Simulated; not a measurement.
This input for LuAu in the CsCl-type structure was spoiled on purpose:

```yaml
crystal:
  lattice:
    - [3.5351945587, 0.0, 0.0]
    - [0.0, 3.5351945587, 0.0]
    - [0.0, 0.0, 3.5351945587]
  atoms:
    - { symbol: Lu, position: [0.0, 0.0, 0.0] }
    - { symbol: Au, position: [0.5, 0.5, 0.5] }
basis:
  ecutwfc: 420
  ecutrho_ratio: 4
kpoints:
  mp_grid: { grid: [10, 10, 10] }
hamiltonian:
  xc: pbe
  hubbard: { sites: [{ species: Au, l: d, u_eff: 40.0 }] }
scf:
  occupations: { method: gaussian, width: 0.05 }
  max_iter: 80
output:
  forces: true
  stress: true
```

Launched as:
```sh
dft run input.yaml --threads 2 --pin off --max-ram 2662MiB --backend cpu --events-out ev --progress --plain --runs-dir out
```

Task: What is wrong with it?

Result: An enormous U. Against the sound input: hamiltonian.hubbard: {"sites": [{"species": "Au", "l": "d", "u_eff": 40.0}]} (the cap on iterations is only a precaution).

What the program printed:

SCF trace (energy estimate counted from the last row):
```
iteration   ΔE (eV)  density residual (eV)
        1    -2.911                 7.48e0
        2    -0.981                 1.99e0
        3    -0.406                6.56e-1
        4     0.022                6.33e-2
        5  -3.2e-03                3.10e-3
        6  -2.5e-05                2.49e-4
        7  -1.8e-05                4.27e-5
        8  -1.0e-06                3.02e-6
        9     0.000                2.67e-7
       10     0.000                1.04e-8
```

```
SCF 1 converged in 10 iterations: F = -27880.263965 eV  dr2 = 1.04e-8
SCF converged after 10 iterations
Free energy (F): -27880.263965 eV
E sigma→0 (E₀):  -27880.263568 eV
Entropy (-TS):   -0.000793 eV (-0.397 meV/atom)
Fermi energy:    17.115979 eV
--- Forces (eV/Å), atoms counted from 1 ---
  atom   1  Lu     0.00000000     0.00000000     0.00000000
  atom   2  Au     0.00000000     0.00000000     0.00000000
--- Stress (GPa, compression-positive) ---
       16.454349       0.000000       0.000000
        0.000000      16.454349       0.000000
        0.000000       0.000000      16.454349
  P = ⅓ Tr σ = 16.4543 GPa (164.543 kbar)
```

The run converged all the same; its pressure of 16 GPa shows the fault against the sound run's. Run time: 3.8 s on 2 threads of Arm Neoverse V1, with other jobs on the host, peak memory 0.4 GiB. The run before the change (PBE, 420 eV, 10×10×10 mesh) gave:

```tsv
run	P (GPa)	gap on the mesh (eV)	cell moment (μB)	largest force component (eV/Å)
sound	0.0	metal	–	0.000
spoiled	16.5	metal	–	0.000
```

The start was a prototype's sites filled with these elements; the Crystallography Open Database holds the compound in this structure.
